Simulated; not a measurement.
Molecular dynamics on a 2×2×1 supercell (16 atoms) of ZnCdS2 (ordering on zincblende), relaxed with r2SCAN. Forces come from PBE in a plane-wave code: a Langevin thermostat at fixed volume, 800 K, steps of 3 fs. Classical nuclei, no spin polarisation; a few dozen steps show the first response, not equilibrium. The structure comes from a prototype and may be hypothetical.

```yaml
crystal:
  lattice:
    - [7.9146725354, 0.0, 0.0]
    - [0.0, 7.9146725354, 0.0]
    - [0.0, 0.0, 5.7001262006]
  atoms:
    - { symbol: Zn, position: [0.0, 0.0, 0.0] }
    - { symbol: S, position: [0.0, 0.25, 0.2240310293] }
    - { symbol: Cd, position: [0.25, 0.25, 0.5] }
    - { symbol: S, position: [0.25, 0.0, 0.7759689707] }
    - { symbol: Zn, position: [0.0, 0.5, 0.0] }
    - { symbol: S, position: [0.0, 0.75, 0.2240310293] }
    - { symbol: Cd, position: [0.25, 0.75, 0.5] }
    - { symbol: S, position: [0.25, 0.5, 0.7759689707] }
    - { symbol: Zn, position: [0.5, 0.0, 0.0] }
    - { symbol: S, position: [0.5, 0.25, 0.2240310293] }
    - { symbol: Cd, position: [0.75, 0.25, 0.5] }
    - { symbol: S, position: [0.75, 0.0, 0.7759689707] }
    - { symbol: Zn, position: [0.5, 0.5, 0.0] }
    - { symbol: S, position: [0.5, 0.75, 0.2240310293] }
    - { symbol: Cd, position: [0.75, 0.75, 0.5] }
    - { symbol: S, position: [0.75, 0.5, 0.7759689707] }
kpoints:
  mp_grid: { grid: [2, 2, 2] }
hamiltonian:
  xc: pbe
scf:
  occupations: { method: fermi_dirac, width: 0.069 }
md:
  ensemble: nvt_langevin
  temperature: 800
  timestep: 3.0
  n_steps: 40
  initial_velocities: maxwell_boltzmann
  seed: 9959
```

Command: `dft run input.yaml --threads 4 --pin off --max-ram 3686MiB --backend cpu --events-out ev --progress --plain --runs-dir out`. Wall time 3.2 min on 4 threads of Arm Neoverse V1 (shared host); peak host memory 1.3 GiB.

Task: How do temperature and energy develop?

Result: The temperature starts at 750 K, is lowest at step 29 (416 K, 87 fs) and ends at 713 K. The atoms start on their lattice sites with kinetic energy alone, so much of it first passes into potential energy. By the last step the atoms have moved 0.23 Å in the root mean square, the drift of the whole cell taken out, 0.42 Å at most.

| step | t (fs) | T (K) | free energy F from step 0 (meV/atom) | kinetic energy (meV/atom) | largest force (eV/Å) |
| --- | --- | --- | --- | --- | --- |
| 0 | 0 | 750 | 0.0 | 96.9 | 0.03 |
| 1 | 3 | 740 | 1.3 | 95.6 | 0.27 |
| 2 | 6 | 712 | 4.8 | 92.0 | 0.51 |
| 3 | 9 | 703 | 10.1 | 90.9 | 0.71 |
| 4 | 12 | 647 | 16.5 | 83.7 | 0.97 |
| 5 | 15 | 674 | 23.9 | 87.1 | 1.24 |
| 6 | 18 | 611 | 32.0 | 78.9 | 1.50 |
| 7 | 21 | 543 | 39.3 | 70.1 | 1.68 |
| 8 | 24 | 528 | 45.4 | 68.3 | 1.76 |
| 9 | 27 | 528 | 50.3 | 68.3 | 1.78 |
| 10 | 30 | 467 | 54.1 | 60.4 | 1.73 |
| 11 | 33 | 479 | 56.5 | 61.9 | 1.60 |
| 12 | 36 | 538 | 57.9 | 69.5 | 1.69 |
| 13 | 39 | 617 | 59.1 | 79.8 | 1.83 |
| 14 | 42 | 534 | 60.6 | 69.0 | 1.96 |
| 15 | 45 | 618 | 62.1 | 79.9 | 2.03 |
| 16 | 48 | 645 | 63.1 | 83.3 | 2.04 |
| 17 | 51 | 618 | 63.3 | 79.9 | 1.96 |
| 18 | 54 | 594 | 62.9 | 76.7 | 1.84 |
| 19 | 57 | 579 | 63.0 | 74.9 | 1.67 |
| 20 | 60 | 507 | 63.8 | 65.5 | 1.53 |
| 21 | 63 | 498 | 65.1 | 64.4 | 1.67 |
| 22 | 66 | 474 | 67.1 | 61.3 | 1.77 |
| 23 | 69 | 478 | 69.3 | 61.8 | 1.82 |
| 24 | 72 | 438 | 71.3 | 56.6 | 1.78 |
| 25 | 75 | 454 | 73.6 | 58.7 | 1.65 |
| 26 | 78 | 432 | 76.4 | 55.8 | 1.55 |
| 27 | 81 | 433 | 79.1 | 56.0 | 1.71 |
| 28 | 84 | 457 | 82.0 | 59.1 | 1.83 |
| 29 | 87 | 416 | 84.5 | 53.8 | 1.89 |
| 30 | 90 | 458 | 85.3 | 59.2 | 1.87 |
| 31 | 93 | 538 | 84.9 | 69.5 | 1.75 |
| 32 | 96 | 583 | 84.1 | 75.3 | 1.75 |
| 33 | 99 | 561 | 82.9 | 72.5 | 1.69 |
| 34 | 102 | 537 | 80.9 | 69.4 | 1.60 |
| 35 | 105 | 546 | 78.5 | 70.6 | 1.48 |
| 36 | 108 | 635 | 76.3 | 82.1 | 1.41 |
| 37 | 111 | 662 | 74.9 | 85.5 | 1.39 |
| 38 | 114 | 649 | 74.5 | 83.9 | 1.36 |
| 39 | 117 | 697 | 75.2 | 90.1 | 1.43 |
| 40 | 120 | 713 | 77.6 | 92.2 | 1.55 |

Positions (Å) and forces (eV/Å) at step 40:
```
Zn   0.064  -0.089   0.142    -0.524   1.245  -0.048
S   -0.135   2.019   1.310     0.527   0.071  -1.021
Cd   1.713   2.094   2.966     0.229   0.883  -0.885
S    1.735   0.160   4.336     1.113  -0.907   0.487
Zn  -0.012   4.116  -0.256    -0.517  -0.648   0.328
S    0.035   5.917   1.184    -0.187  -0.718   1.114
Cd   2.107   6.315   2.648    -0.496  -0.818   0.301
S    1.939   4.150   4.315     0.730   0.389  -0.081
Zn   3.759  -0.062  -0.190     0.509   1.171  -0.403
S    3.714   1.867   1.292     0.192   0.374  -0.221
Cd   5.822   1.742   2.707    -0.483   0.105   0.313
S    6.109  -0.076   4.450    -1.383   0.166  -0.193
Zn   3.942   3.910   0.032    -0.203  -0.103  -0.120
S    4.016   6.120   1.141     0.222  -1.490   0.367
Cd   5.922   5.981   2.821     0.282  -0.573   0.172
S    5.848   3.747   4.335    -0.010   0.852  -0.109
```
